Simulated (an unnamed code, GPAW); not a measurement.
# Si(111) with SiH2F on 25 % of the top atoms and H on the rest: bands and core levels, part 3 of 4

Aim: core-level components, unfolded bands and work function of Si(111) with SiH2F on 25 % of the top atoms and H on the rest.

The unnamed code and GPAW 26.7.0; DFT, PBE, plane-wave PAW, default files, scalar-relativistic (the session's first sound run).

So far, gap on the k-mesh (eV): step 2 (relaxation) 1.13.

### Step 3. Bands by layer (continued)

Maxima picked by a test of local sharpness, so broad peaks and shoulders can be missing; peaks within 0.45 eV of a curve's cut are left out. Valence peaks, by row, the first 40 of 42 rows:

| photon energy (eV) | binding energy (eV) | height (% of the maximum within 13 eV) | main shell | its share (%) |
| --- | --- | --- | --- | --- |
| 21.2 | 8.838 | 28.45 | H 1s | 47.63 |
| 21.2 | 5.788 | 96.55 | F 2p | 57.54 |
| 21.2 | 3.588 | 100 | H 1s | 78.1 |
| 21.2 | 1.688 | 34.44 | H 1s | 51.69 |
| 21.2 | 1.138 | 30.23 | H 1s | 60.16 |
| 21.2 | 0.438 | 6.417 | Si 3p | 68.3 |
| 60 | 24.69 | 6.61 | F 2s | 91.67 |
| 60 | 8.788 | 20.97 | F 2p | 47.9 |
| 60 | 5.788 | 100 | F 2p | 87.58 |
| 60 | 3.538 | 35.7 | F 2p | 45.5 |
| 60 | 2.288 | 22.2 | Si 3p | 69.55 |
| 60 | 1.688 | 19.44 | Si 3p | 78.16 |
| 60 | 1.088 | 15.25 | Si 3p | 74.52 |
| 60 | 0.438 | 5.314 | Si 3p | 85.31 |
| 1487 | 24.69 | 33.18 | F 2s | 97.17 |
| 1487 | 9.138 | 100 | Si 3s | 92.62 |
| 1487 | 7.288 | 56.21 | Si 3s | 89.71 |
| 1487 | 6.538 | 85.69 | Si 3s | 85.07 |
| 1487 | 5.888 | 72.44 | Si 3s | 74.89 |
| 1487 | 3.538 | 45.57 | Si 3s | 48.46 |
| 1487 | 2.288 | 45.32 | Si 3p | 67.94 |
| 1487 | 1.688 | 42.89 | Si 3p | 71.68 |
| 1487 | 1.088 | 28.11 | Si 3p | 79.98 |
| 1487 | 0.438 | 10.82 | Si 3p | 86.75 |
| 8048 | 24.69 | 19.51 | F 2s | 96.12 |
| 8048 | 9.188 | 100 | Si 3s | 97.97 |
| 8048 | 7.288 | 54.7 | Si 3s | 97.98 |
| 8048 | 6.538 | 80.03 | Si 3s | 97.42 |
| 8048 | 5.938 | 60.45 | Si 3s | 95.98 |
| 8048 | 3.538 | 27.04 | Si 3s | 87.37 |
| 8048 | 2.638 | 19.79 | Si 3s | 80.49 |
| 8048 | 1.688 | 17.17 | Si 3s | 72.94 |
| 8048 | 1.138 | 8.967 | Si 3s | 63.15 |
| 9252 | 24.69 | 18.84 | F 2s | 96.02 |
| 9252 | 9.188 | 100 | Si 3s | 98.12 |
| 9252 | 7.288 | 54.67 | Si 3s | 98.2 |
| 9252 | 6.538 | 79.93 | Si 3s | 97.74 |
| 9252 | 5.938 | 60.23 | Si 3s | 96.48 |
| 9252 | 3.588 | 26.6 | Si 3s | 89.16 |
| 9252 | 2.638 | 19.26 | Si 3s | 82.84 |

From the valence-band maximum. Table of planar mean, electrostatic potential by z:

| z (Å) | planar mean, electrostatic potential (eV) |
| --- | --- |
| 0.0 | 4.90 |
| 0.5 | 4.82 |
| 1.0 | 4.75 |
| 1.5 | 4.69 |
| 2.0 | 4.69 |
| 2.5 | 4.69 |
| 3.0 | 4.69 |
| 3.5 | 4.69 |
| 4.0 | 4.69 |
| 4.5 | 4.69 |
| 5.0 | 4.69 |
| 5.5 | 4.66 |
| 6.0 | 4.55 |
| 6.5 | 4.04 |
| 7.0 | 2.11 |
| 7.5 | 1.82 |
| 8.0 | -4.01 |
| 8.5 | -9.71 |
| 9.0 | -11.0 |
| 9.5 | -6.82 |
| 10.0 | -0.0113 |
| 10.5 | 2.07 |
| 11.0 | -1.91 |
| 11.5 | -8.43 |
| 12.0 | -11.2 |
| 12.5 | -8.50 |
| 13.0 | -2.03 |
| 13.5 | 2.02 |
| 14.0 | 0.145 |
| 14.5 | -6.72 |
| 15.0 | -11.1 |
| 15.5 | -9.83 |
| 16.0 | -4.10 |
| 16.5 | 1.81 |
| 17.0 | 2.03 |
| 17.5 | 2.03 |
| 18.0 | 1.32 |
| 18.5 | 1.31 |
| 19.0 | 3.90 |
| 19.5 | 4.90 |
| 20.0 | 5.03 |
| 20.5 | 5.05 |
| 21.0 | 5.06 |
| 21.5 | 5.06 |
| 22.0 | 5.06 |
| 22.5 | 5.06 |
| 23.0 | 5.06 |
| 23.5 | 5.06 |
| 24.0 | 5.06 |
| 24.5 | 5.00 |
| 25.0 | 4.93 |

Shapes are the site's partial DOS without matrix elements, which overweights lines from ligand s bands. Table of intensity by emission energy less the core level's binding energy, zero at the valence-band maximum; read off at these points; 7 of 9 lines; values in % of the unpolarised maximum:

| emission energy less the core level's binding energy (eV) | F K | F K, E along x | F K, E along y | F K, E along z | Si K-beta | Si K-beta, E along x | Si K-beta, E along y |
| --- | --- | --- | --- | --- | --- | --- | --- |
| -26.0 | 0.221 | 0.362 | 0.170 | 0.130 | 0.263 | 0.373 | 0.222 |
| -25.0 | 0.381 | 0.659 | 0.280 | 0.203 | 0.382 | 0.584 | 0.307 |
| -24.0 | 0.336 | 0.567 | 0.252 | 0.188 | 0.363 | 0.534 | 0.300 |
| -23.0 | 0.207 | 0.315 | 0.168 | 0.138 | 0.282 | 0.363 | 0.252 |
| -22.0 | 0.162 | 0.222 | 0.141 | 0.125 | 0.258 | 0.298 | 0.244 |
| -21.0 | 0.156 | 0.198 | 0.141 | 0.129 | 0.267 | 0.290 | 0.260 |
| -20.0 | 0.165 | 0.201 | 0.152 | 0.142 | 0.293 | 0.308 | 0.290 |
| -19.0 | 0.184 | 0.220 | 0.171 | 0.161 | 0.333 | 0.344 | 0.332 |
| -18.0 | 0.212 | 0.253 | 0.198 | 0.187 | 0.389 | 0.397 | 0.390 |
| -17.0 | 0.252 | 0.300 | 0.234 | 0.221 | 0.464 | 0.472 | 0.468 |
| -16.0 | 0.307 | 0.369 | 0.284 | 0.267 | 0.571 | 0.579 | 0.577 |
| -15.0 | 0.385 | 0.470 | 0.355 | 0.331 | 0.729 | 0.740 | 0.740 |
| -14.0 | 0.504 | 0.629 | 0.458 | 0.424 | 0.986 | 1.00 | 1.01 |
| -13.0 | 0.697 | 0.900 | 0.622 | 0.568 | 1.48 | 1.51 | 1.52 |
| -12.0 | 1.06 | 1.45 | 0.919 | 0.825 | 2.75 | 2.84 | 2.84 |
| -11.0 | 2.00 | 2.95 | 1.62 | 1.42 | 6.25 | 6.56 | 6.56 |
| -10.0 | 5.35 | 8.86 | 4.03 | 3.15 | 11.6 | 12.4 | 12.4 |
| -9.0 | 13.7 | 24.3 | 10.2 | 6.47 | 15.2 | 16.4 | 16.4 |
| -8.0 | 13.7 | 22.5 | 11.1 | 7.36 | 15.3 | 16.2 | 16.2 |
| -7.0 | 23.8 | 29.2 | 21.5 | 20.6 | 23.2 | 22.1 | 22.1 |
| -6.0 | 92.1 | 77.4 | 97.0 | 102 | 30.3 | 28.3 | 28.8 |
| -5.9 | 97.1 | 79.7 | 103 | 108 | 30.0 | 27.9 | 28.6 |
| -5.8 | 99.5 | 80.2 | 107 | 111 | 29.6 | 27.4 | 28.2 |
| -5.0 | 52.1 | 42.7 | 48.6 | 65.1 | 29.1 | 26.3 | 27.1 |
| -4.0 | 20.2 | 16.1 | 28.0 | 16.5 | 60.9 | 55.3 | 57.1 |
| -3.0 | 14.6 | 9.89 | 20.6 | 13.3 | 88.9 | 84.9 | 86.5 |
| -2.0 | 5.69 | 2.69 | 3.94 | 10.4 | 99.2 | 100 | 100 |
| -1.0 | 2.71 | 1.29 | 1.65 | 5.18 | 63.5 | 66.6 | 66.7 |
| 0.0 | 1.01 | 0.801 | 0.975 | 1.27 | 19.8 | 24.3 | 24.3 |
| 1.0 | 0.651 | 0.565 | 0.666 | 0.721 | 5.15 | 5.63 | 5.66 |

Shapes are the site's partial DOS without matrix elements, which overweights lines from ligand s bands. Emission peaks, by row:

```
                line  energy (eV)  height (%)
                 F K       -8.588       15.04
                 F K       -5.788         100
                 F K       -3.638        20.9
      F K, E along x       -8.638       26.71
      F K, E along x       -5.838       80.49
      F K, E along y       -5.738       107.8
      F K, E along y       -3.588       33.68
      F K, E along z       -5.738       112.3
           Si K-beta       -6.138       30.53
           Si K-beta       -2.188         100
Si K-beta, E along x       -6.138       28.48
Si K-beta, E along x       -2.138         101
Si K-beta, E along y       -6.088       28.89
Si K-beta, E along y       -2.138       101.3
Si K-beta, E along z       -6.238       34.31
Si K-beta, E along z       -2.588       99.33
             Si L2,3       -9.238         100
             Si L2,3       -6.488       71.32
             Si L2,3       -3.688       22.22
```

Table of broadened DOS, unweighted empty DOS by E, zero at the valence-band maximum; read off at these points:

E (eV), broadened DOS, unweighted empty DOS (states/eV/cell) and a bar:
```
    -0.96        0.0 
    -0.76        0.0 
    -0.46        0.0 
    -0.26        0.0 
     0.04        0.0 
     0.24        0.0 
     0.54        0.1 
     0.74        0.4 
     1.04        2.5 ##
     1.24        3.8 ####
     1.54        5.2 #####
     1.74        8.8 #########
     2.04       13.2 #############
     2.24       13.8 ##############
     2.54       16.5 ################
     2.74       17.6 #################
     3.04       18.2 ##################
     3.24       20.3 ####################
     3.54       24.3 ########################
     3.74       22.6 ######################
     4.04       24.1 ########################
     4.24       30.4 ##############################
```

The spectra weight each projected shell by its atomic cross section (Dirac–Hartree–Slater) and angular factor, for linear light with the analyser at 0° from the polarisation. Broadening, on top of any smearing of the DOS itself: a Gaussian of 0.2 eV and a Lorentzian of 0.05 eV plus 0.08 times the binding energy (full widths), Fermi edge at 20 K. Each atom is damped by exp[−depth/(λ cos θ)], θ = 30° from the normal, λ from the universal curve. Curves are cut 10 eV under the photon energy, above any shell that the free atom's threshold puts out of reach, or at the lower edge of the window: 11.2 eV at 21.2 eV, 26.6 eV at 60 eV, 26.6 eV at 1486.7 eV, 26.6 eV at 8047.8 eV and 26.6 eV at 9251.7 eV. Dipole terms alone, which is rough above 3 keV; no background, satellites or final-state effects.

How the area divides among the shells (%):

| shell | 21.2 eV | 60 eV | 1486.7 eV | 8047.8 eV | 9251.7 eV |
| --- | --- | --- | --- | --- | --- |
| Si 3s | 8.7 | 13.7 | 66.3 | 86.5 | 87.3 |
| Si 3p | 14.0 | 22.0 | 17.1 | 3.1 | 2.7 |
| F 2s | 0.0 | 6.6 | 14.2 | 10.2 | 9.9 |
| F 2p | 22.9 | 52.1 | 2.2 | 0.2 | 0.2 |
| H 1s | 54.5 | 5.6 | 0.1 | 0.0 | 0.0 |

Cross sections used, in Mb an electron:

| shell | 21.2 eV | 60 eV | 1486.7 eV | 8047.8 eV | 9251.7 eV |
| --- | --- | --- | --- | --- | --- |
| Si 3s | 0.13 | 0.15 | 5.3e-4 | 7.1e-6 | 4.8e-6 |
| Si 3p | 0.15 | 0.13 | 8.8e-5 | 2.4e-7 | 1.4e-7 |
| F 2s | - | 0.35 | 0.0014 | 1.2e-5 | 8.0e-6 |
| F 2p | 2.0 | 1.1 | 1.3e-4 | 2.1e-7 | 1.2e-7 |
| H 1s | 1.9 | 0.092 | 3.0e-6 | 9.6e-9 | 6.0e-9 |

Regions along c: top from 16.3 to 22.5 Å, middle from 10.5 to 15.0 Å, bottom from 3.0 to 9.0 Å. The top region begins above the slab's first layer, so it holds the added atoms alone, and the space between regions isn't listed.

The largest force component on a free atom is 0.018 eV/Å, so the atoms are at rest for these settings too.

Run time: 2.5 min on 8 threads of Arm Neoverse V2, shared host (unnamed code, SCF, states at listed k-points and DOS, PBE, Si25H9F, 35 atoms, k-mesh 3×3×1, cutoff 420 eV).

(Part 3 of 4 ends here.)

[Logs are printed without paths, hosts, clocks, repeated set-up lines and the standing remarks that a program may print on its own settings, such as how far it seeks lower states.]

[Hosts, paths, dates, database ids (printed as entryN), source tags and the programs' standing remarks are cut or masked in the printed files.]

[Maps of the electrostatic potential energy from the unnamed code leave out the sawtooth potential of an applied field or a dipole correction, so their vacuum need not be flat; work functions include it.]
